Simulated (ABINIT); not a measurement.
Crystal: DyN.

```
CELL_PARAMETERS angstrom
3.29174 0.00000 0.00000
-1.64587 2.85073 0.00000
0.00000 0.00000 3.21257
ATOMIC_POSITIONS crystal
Dy 0.00000 0.00000 0.00000
N 0.66667 0.33333 0.50000
```

The cell comes from a database or a generator and needn't be the stable form of this composition.

Base run:

```yaml
Program: ABINIT 10.8.3 (patched build)
Functional: PBE
Potentials_or_basis: JTH PAW PBE v2.0
Cutoff: 707 eV
k_mesh: 7 × 7 × 6
Occupations: gaussian, width 0.05 eV
Spin: collinear spin, ferromagnetic start
Starting_moments: "[5.0, 0.0] μB"
Hubbard_terms: Dy f U = 5 eV
```

Its results: band gap on the k mesh 0.02 eV, indirect (least direct gap 0.19 eV); pressure 1.6 GPa; net moment 3.00 μB per cell; site moments Dy +3.01; N -0.02 μB.

Problem. The run is repeated on the same cell with these changes: functional from PBE to PBEsol. What comes out?

Solution. Band gap on the k mesh 0.08 eV, direct; pressure -5.1 GPa; net moment 5.00 μB per cell; site moments Dy +5.00; N -0.03 μB.

PBEsol binds more tightly than PBE, so the same cell stands under less pressure.

Caveats: the magnetic or orbital state may not be the lowest; spin-orbit coupling is left out, which moves the levels of the heavy elements; an odd mesh through Γ misses points on the zone boundary, where band edges often lie; the PAW data sets were made with another functional, which shifts forces and pressure a little (some runs).

Wall-clock times with 2 atoms in the input: PBE+U single point, 2.2 min; PBEsol+U single point, 2.6 min. They ran on one thread of AMD EPYC 9R45 (Zen 5). Launch command: `abinit run.abi > log 2>&1`. The times give a sense of scale, and aren't a controlled comparison. The hosts were shared, so the times are rough.
